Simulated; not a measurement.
**SnF$_{2}$ (R-3m) at 2 levels of theory**

One geometry, relaxed with PBE; plane waves with PAW potentials, scalar-relativistic. No spin polarisation. Gaps are the least over mesh and band path; pressure is positive in compression.

Space group R-3m:H (No. 166). a = 4.216 Å, b = 4.216 Å, c = 21.784 Å, α = 90.00°, β = 90.00°, γ = 120.00°
```csv
atom,site,symmetry,x,y,z
Sn,6c,3m,0.0000,0.0000,0.9069
F,6c,3m,0.6667,0.3333,0.7456
F,6c,3m,0.0000,0.0000,0.8065
```

```
level  cutoff (eV)  k mesh  gap (eV)  pressure (GPa)
  PBE          420   6×6×6      3.40             0.0
```

What comes out on the same cell with r2SCAN?

```json
{"level": "r2SCAN", "cutoff (eV)": "500", "k mesh": "6×6×6", "gap (eV)": "3.66", "pressure (GPa)": "-3.0"}
```

The cell holds layers, chains or molecules and no dispersion correction was added, so their binding is poorly described.

It was reached by relaxing an invented guess, and it needn't be the stable form of this composition.

Timing: 3 of the runs behind this (inputs of 6 atoms) needed 44 to 71 s of wall time each, on one thread of Intel Xeon 6975P-C (Granite Rapids). The hosts were shared, so the times are rough. The program was a development build.
